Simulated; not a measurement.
Structure: KCl as a honeycomb monolayer, at its r2SCAN minimum. The sheet's in-plane cell has a = 5.153 Å, b = 5.153 Å (γ = 120.0°), and its outermost atoms lie 0.01 Å apart along the normal. K is surrounded by 3 Cl at 2.98 Å; Cl is surrounded by 3 K at 2.98 Å.

```yaml
crystal:
  lattice:
    - [5.15340, 0.00000, 0.00000]
    - [-2.57670, 4.46298, 0.00000]
    - [0.00000, 0.00000, 24.60000]
  atoms:
    - { symbol: K, position: [0.33333, 0.66667, 0.33350] }
    - { symbol: Cl, position: [0.66667, 0.33333, 0.33317] }
```
Periodic in the plane only; c spans the vacuum.

The questions ask for values computed with a plane-wave code on this geometry. No spin polarisation and no zero-point or thermal motion; the cell was built from a prototype and may be hypothetical.

Problem. Is there a gap with LDA, and of what kind?

Solution. With LDA the valence top lies at K and the conduction bottom at Γ, 4.76 eV higher; the smallest vertical gap, at Γ, is 4.78 eV. Least and direct gap differ so little that the kind isn't settled.

Problem. Estimate the gap with PBE on 6×6×1.

Solution. PBE gives an indirect gap of 4.77 eV, from K to Γ; the least direct gap is 4.78 eV at Γ. Least and direct gap differ so little that the kind isn't settled. The gap differs by +0.01 eV from LDA's.

Problem. How does the gap change from LDA to HSE06 (6×6×1)?

Solution. HSE06 gives an indirect gap of 5.94 eV, from K to Γ; the least direct gap is 5.96 eV at Γ. Least and direct gap differ so little that the kind isn't settled. The gap differs by +1.18 eV from LDA's.

Set aside, since their points miss a band edge that the other levels read or their mesh is too coarse: LC-ωPBE.

Wall-clock times with 2 atoms in the input: LDA single point, 2.9 s on 2 threads; PBE band structure, 5.9 s on 2 threads; r2SCAN relaxation, 7.3 s on one NVIDIA H100 GPU, with 2 threads; PBE relaxation, 17 s on one NVIDIA H100 GPU, with 2 threads; HSE06 single point, 34 s on one NVIDIA H100 GPU, with 2 threads. They ran on 2 threads of AMD EPYC 7R13 (Zen 3), plus one NVIDIA H100 GPU for 3 of the runs. This isn't a like-for-like benchmark. The hosts were shared with other jobs. The program was a development build.
